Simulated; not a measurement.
Computed with DFT PBE, scalar-relativistic, plane waves, PAW. All cells share a 420 eV cutoff and Γ-centred k meshes spaced at most about 0.3 Å⁻¹ (about 0.25 or finer for metals, 2π included). No spin polarisation.

Each guess is relaxed in cell and atoms at zero pressure, on a coarse mesh first where it starts far from rest and then on a converged one. The steps can't lower the symmetry of the start, but it can rise. Energies are static (0 K, no zero-point motion).

Two unrelaxed guesses for Ca2Ge2N:

A.

```cif
data_structure
_symmetry_space_group_name_H-M 'I4/mmm'
_symmetry_Int_Tables_number 139
_cell_length_a 4.3630
_cell_length_b 4.3630
_cell_length_c 10.1139
_cell_angle_alpha 90.000
_cell_angle_beta 90.000
_cell_angle_gamma 90.000
_cell_volume 192.53
loop_
_atom_site_label
_atom_site_type_symbol
_atom_site_symmetry_multiplicity
_atom_site_Wyckoff_symbol
_atom_site_fract_x
_atom_site_fract_y
_atom_site_fract_z
_atom_site_occupancy
Ca1 Ca 4 d 0.00000 0.50000 0.25000 1
Ge1 Ge 4 e 0.50000 0.50000 0.13100 1
N1 N 2 a 0.00000 0.00000 0.00000 1
```

B.

```cif
data_structure
_symmetry_space_group_name_H-M 'P6/mmm'
_symmetry_Int_Tables_number 191
_cell_length_a 4.2919
_cell_length_b 4.2919
_cell_length_c 6.9479
_cell_angle_alpha 90.000
_cell_angle_beta 90.000
_cell_angle_gamma 120.000
_cell_volume 110.84
loop_
_atom_site_label
_atom_site_type_symbol
_atom_site_symmetry_multiplicity
_atom_site_Wyckoff_symbol
_atom_site_fract_x
_atom_site_fract_y
_atom_site_fract_z
_atom_site_occupancy
Ca1 Ca 2 e 0.00000 0.00000 0.24528 1
Ge1 Ge 2 d 0.33333 0.66667 0.50000 1
N1 N 1 b 0.00000 0.00000 0.50000 1
```

Question: Where do they end, and which end is lower?

Answer: A ends lower, by 32 meV/atom. A: I4/mmm at 19.3 Å³/atom → I4/mmm at 24.0 Å³/atom; B: P6/mmm at 22.2 Å³/atom → P6/mmm at 28.5 Å³/atom. Counting Ge or N atoms around Ca (for each partner element, those within 1.25 times its shortest distance or 1.15 times the sum of covalent radii, where it is the nearest in units of that sum or under 1.3; a plus sign parts groups by distance over the sum of covalent radii), the end of A has Ca 4 and the end of B has Ca 1+6. The end of B holds Ge–Ge nets (shortest 2.57 Å); in the end of A the shortest Ge–Ge distance is 2.97 Å. End of A. Conventional cell: a = 5.945 Å, c = 6.778 Å. Ca has 4 Ge at 2.98 Å, 2 Ca at 3.39 Å and 4 N at 3.42 Å; around Ge lie 1 N at 1.90 Å, 1 Ge at 2.97 Å and 4 Ca at 2.98 Å; N is surrounded by 2 Ge at 1.90 Å and 8 Ca at 3.42 Å. End of B. Conventional cell: a = 4.454 Å, c = 8.289 Å. Ca has 1 N at 2.16 Å and 6 Ge at 3.36 Å; Ge is surrounded by 3 Ge at 2.57 Å, 3 N at 2.57 Å and 6 Ca at 3.36 Å; N has 2 Ca at 2.16 Å and 6 Ge at 2.57 Å.

Ends held by symmetry can be saddle points. Neither end is the lowest form computed: that has space group P-3m1 (No. 164) and lies 0.71 eV/atom below the better end. Even the lowest of the cells shown lies +0.14 eV/atom against the elements. A magnetic state wasn't ruled out in cells without spin, among them I4/mmm, P6/mmm. Some types were kept out of the candidates beforehand, so the set may lack a known form.
